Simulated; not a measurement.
**¹¹⁵In nuclear quadrupole resonance in InP₃**

Cell: a COD entry whose atoms were relaxed with PBE, the cell held.

```cif
data_InP3
_symmetry_space_group_name_H-M 'R-3m:H'
_symmetry_Int_Tables_number 166
_cell_length_a 7.4490
_cell_length_b 7.4490
_cell_length_c 9.8850
_cell_angle_alpha 90.000
_cell_angle_beta 90.000
_cell_angle_gamma 120.000
loop_
_atom_site_label
_atom_site_type_symbol
_atom_site_symmetry_multiplicity
_atom_site_Wyckoff_symbol
_atom_site_fract_x
_atom_site_fract_y
_atom_site_fract_z
In In 6 c 0.0000 0.0000 0.2741
P P 18 h 0.1845 0.8155 0.6108
```

One atom of each set is listed; the run and its k-mesh use a cell of 8 atoms with edges of 5.42, 5.42, 5.42 Å.

Computed with an electronic-structure code: DFT, r2SCAN, plane waves and PAW, scalar-relativistic, 500 eV cutoff, Γ-centred 9×9×9 k-points, Fermi–Dirac smearing 0.05 eV.

¹¹⁵In: I = 9/2, Q = 772.0 mb (year-2017 value). Static lattice, zero field.

(1) At which frequencies do the ¹¹⁵In NQR lines lie?

(2) And for ¹¹³In (I = 9/2, Q = 761.0 mb) on In?

Results:

(1) For I = 9/2 and η = 0 the lines are |C_Q|/24 times 1, 2, 3 and 4; η shifts the lowest up most.

| site | atoms | V_zz (10²¹ V/m²) | C_Q (MHz) | η | line frequencies (MHz) |
| --- | --- | --- | --- | --- | --- |
| In | 2 | 6.09 | 114 | 0.00 | 4.74, 9.48, 14.2, 19.0 |

(2) C_Q scales with Q to 112 MHz, with lines at 4.67, 9.35, 14.0, 18.7 MHz.

An axis of threefold or higher order runs through In, so V_zz lies along it and η is zero.

The run finds no gap above 0.1 eV (a metal, or nearly one), so the gradients can move by 10 % or more with the k-mesh. Without spin–orbit coupling (the program notes it for In) the gradients can shift by some per cent, and by up to a factor of two, as the program warns.

The run behind this (8 atoms in its input) took 46 s on one thread of Intel Xeon Platinum 8488C (Sapphire Rapids), with a peak memory of 0.97 GiB. Launch command: `dft run input.yaml --threads 1 --pin off --max-ram 3072MiB --backend cpu --events-out ev --progress --plain --runs-dir out`. The host was shared, and the program was a development build.
